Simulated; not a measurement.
Elements on the sites of an ideal zinc blende lattice, at a guessed lattice constant:

```yaml
crystal:
  lattice:
    - [-5.50792, -5.50792, 0.00000]
    - [0.00000, 5.50792, 5.50792]
    - [-5.50792, 5.50792, -5.50792]
  atoms:
    - { symbol: Al, position: [0.83333, 0.16667, 0.66667] }
    - { symbol: Al, position: [0.33333, 0.16667, 0.66667] }
    - { symbol: Al, position: [0.50000, 0.50000, 0.00000] }
    - { symbol: Al, position: [0.83333, 0.66667, 0.66667] }
    - { symbol: Al, position: [0.33333, 0.66667, 0.66667] }
    - { symbol: Al, position: [0.16667, 0.83333, 0.33333] }
    - { symbol: P, position: [0.16667, 0.33333, 0.58333] }
    - { symbol: P, position: [0.50000, 0.50000, 0.25000] }
    - { symbol: Ga, position: [0.50000, 0.00000, 0.00000] }
    - { symbol: Ga, position: [0.00000, 0.00000, 0.00000] }
    - { symbol: Ga, position: [0.66667, 0.33333, 0.33333] }
    - { symbol: Ga, position: [0.16667, 0.33333, 0.33333] }
    - { symbol: Ga, position: [0.00000, 0.50000, 0.00000] }
    - { symbol: Ga, position: [0.66667, 0.83333, 0.33333] }
    - { symbol: As, position: [0.33333, 0.16667, 0.91667] }
    - { symbol: As, position: [0.83333, 0.16667, 0.91667] }
    - { symbol: As, position: [0.66667, 0.33333, 0.58333] }
    - { symbol: As, position: [0.00000, 0.50000, 0.25000] }
    - { symbol: As, position: [0.33333, 0.66667, 0.91667] }
    - { symbol: As, position: [0.83333, 0.66667, 0.91667] }
    - { symbol: As, position: [0.66667, 0.83333, 0.58333] }
    - { symbol: As, position: [0.16667, 0.83333, 0.58333] }
    - { symbol: As, position: [0.50000, 0.00000, 0.25000] }
    - { symbol: As, position: [0.00000, 0.00000, 0.25000] }
```

Cell and atoms were relaxed without symmetry on coarser meshes and computed once more. Method: DFT PBE, scalar-relativistic, plane waves, PAW.

Settings: cutoff 420 eV, Γ-centred mesh 3×3×3 on the computed 24-atom cell, Gaussian smearing of 0.02 eV; no spin polarisation.

The relaxation ran on 2×2×2 (shifted) and then 3×3×2 k points with a smearing of 0.1 eV, from sites shaken by 0.02 Å.

Task: What does the relaxation give?

Result: A volume of 23.11 Å³/atom and a gap on the mesh of 0.99 eV. It lies 0.43 eV/atom below the elements' standard states (static lattices, no corrections for gases). The atoms leave their sites by 0.04 Å (root mean square) and 0.09 Å at most, and the cell stretches by up to 0.1 % at fixed volume.

```
Al P Ga As
1.0
    -5.70022   -5.69941    0.00079
    -0.00070    5.69932    5.70002
    -5.69039    5.69028   -5.69037
Al P Ga As
6 2 6 10
Cartesian
  -8.5518 -0.0641 -2.7863
  -5.6623 2.8761 -2.8028
  -2.8966 0.0472 2.7974
  -8.5411 2.8482 0.0039
  -5.6660 5.6560 -0.0245
  -2.8537 5.6950 2.8493
  -4.2714 4.2588 -1.4063
  -4.2721 1.4374 1.4152
  -8.5140 8.5189 0.0337
  -0.0040 0.0061 0.0055
  -5.6621 0.0250 0.0407
  -2.9027 2.8510 0.0000
  -5.6961 8.5343 -2.8378
  -5.6616 2.8123 2.8352
  -7.1140 4.2788 -4.2380
  -9.9487 1.3873 -4.2334
  -7.1114 1.4202 -1.4138
  -1.4342 4.2735 1.4214
  -7.1212 7.0846 -1.4295
  -9.9639 4.2868 -1.4343
  -7.1097 4.2619 1.4323
  -4.2843 7.1273 1.4222
  -4.2560 -1.4370 -1.4080
  -1.4386 1.4256 -1.4264
```

An odd mesh misses points on the zone edge, so a gap read on it can be too wide.

Cost: 2 runs of about 11 core-minutes in all (earlier runs that led there not counted), on Intel Xeon Processor @ 2.70GHz (shared hosts).